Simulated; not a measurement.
Computed with DFT PBE, scalar-relativistic, plane waves, PAW. Plane waves to 420 eV, an 8×8×4 mesh through Γ for the 8-atom cell and 0.02 eV Gaussian smearing; no spin polarisation.

The zero of energy is the elements' standard structures at the same level (F₂ as a molecule); no fitted shifts are applied.

Question: Suggest a trial structure for a tetragonal semiconductor with formula ZrCdF₆, with a gap near 1.4 eV, a formation energy near −2.57 eV/atom and a density near 6.12 g/cm³, in a cell of 8 atoms. Its symmetry should be P4/mmm (No. 123).

Answer: ZrCdF₆, space group P4/mmm (No. 123). Around Zr lie 8 F at 2.28 Å and 4 F at 2.44 Å; Cd has 4 F at 2.44 Å and 8 F at 2.74 Å; around F on a site of symmetry 4/mmm lie 4 Cd at 2.44 Å and 8 F at 2.74 Å; F on a second site of symmetry 4/mmm is surrounded by 8 F at 2.28 Å and 4 Zr at 2.44 Å; 1 more site not described.

```cif
data_structure
_symmetry_space_group_name_H-M 'P4/mmm'
_symmetry_Int_Tables_number 123
_cell_length_a 3.4463
_cell_length_b 3.4463
_cell_length_c 7.2512
_cell_angle_alpha 90.000
_cell_angle_beta 90.000
_cell_angle_gamma 90.000
_cell_volume 86.12
loop_
_atom_site_label
_atom_site_type_symbol
_atom_site_symmetry_multiplicity
_atom_site_Wyckoff_symbol
_atom_site_fract_x
_atom_site_fract_y
_atom_site_fract_z
_atom_site_occupancy
Zr1 Zr 1 b 0.00000 0.00000 0.50000 1
Cd1 Cd 1 a 0.00000 0.00000 0.00000 1
F1 F 1 c 0.50000 0.50000 0.00000 1
F2 F 1 d 0.50000 0.50000 0.50000 1
F3 F 4 i 0.50000 0.00000 0.29364 1
```

* Volume per atom: 10.77 Å³
* Density: 6.12 g/cm³
* Energy over the elements: −2.566 eV/atom
* Gap on the 8×8×4 mesh of the 8-atom cell: 1.42 eV

The cell was found from a structure generator's guess, not taken from experiment. The answer needn't be unique; the calculation gave this one.

Kohn–Sham gaps at this level usually fall short of measured ones. A structure relaxed within its symmetry needn't be a true minimum.

Wall-clock times with 8 atoms in the input, where recorded: PBE single point, 1.9 s; PBE cell relaxation (3 runs), 6.2 to 20 s each. They ran on one thread of Intel Xeon 6975P-C (Granite Rapids). Launch command: `dft run input.yaml --threads 1 --pin off --max-ram 2560MiB --backend cpu --events-out ev --progress --plain --runs-dir out`. Each time covers all that its run computed. The hosts were shared with other jobs. The program was a development build.
